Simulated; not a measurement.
The elements of this relaxed trial crystal are hidden behind letters.

```
lattice vectors (Å)
   2.9276    1.6903    2.3466
  -2.9276    1.6903    2.3466
   0.0000   -3.3805    2.3466
fractional positions
X 0.2692 0.2692 0.2692
X 0.7308 0.7308 0.7308
Z 0.0000 0.2497 0.7503
Z 0.7503 0.0000 0.2497
Z 0.2497 0.7503 0.0000
```

Method: DFT PBE, scalar-relativistic, plane waves, PAW. Plane waves to 420 eV, a 12×12×12 mesh through Γ for the 5-atom cell and 0.10 eV Gaussian smearing; no spin polarisation.

| Property | Result |
| --- | --- |
| Space group | R32 (No. 155) |
| Conventional cell | a = 5.855 Å, c = 7.040 Å |
| Volume per atom | 13.93 Å³ |
| Density | 5.71 g/cm³ |
| Energy over the elements | −2.08 eV/atom |
| Gap on the 12×12×12 mesh of the 5-atom cell | 0 eV (a metal) |

Energies are uncorrected and count from the elements' standard states at the same level.

Question: X is a d-block element of period 5 and Z is a p-block element of period 2. Which elements are they?

Answer: X = Zr, Z = F, so the formula is Zr2F3. Density times volume gives a mean mass of 5.71 × 13.93/1.6605 = 47.9 u per atom, and this set has 47.9 u. Zr is surrounded by 6 F at 2.28–2.39 Å; F has 4 Zr at 2.28–2.39 Å and 4 F at 2.50–2.53 Å. Other sets within the hints have nearly the same mass, so mass alone doesn't settle it; this one was computed.

An odd number of electrons in the primitive cell allows no gap without spin; a larger cell or a magnetic state could open one. Symmetry constrained the relaxation, so the result can be a saddle point. Another cell of Zr2F3 relaxed alike, in P-3m1, lies 168 meV/atom lower, so this cell isn't the stable form at this level.

Wall time of the runs with 5 atoms in the input, where recorded: PBE single point (2 runs), 8.9 to 45 s each; PBE cell relaxation (3 runs), 88 s to 5.3 min each. They ran on one thread of Intel Xeon at 2.5 GHz (Skylake/Cascade Lake). Launch command: `dft run input.yaml --threads 1 --pin off --max-ram 2560MiB --backend cpu --events-out ev --progress --plain --runs-dir out`. Each time covers all that its run computed. The hosts were shared, so the times are rough. The program was a development build.
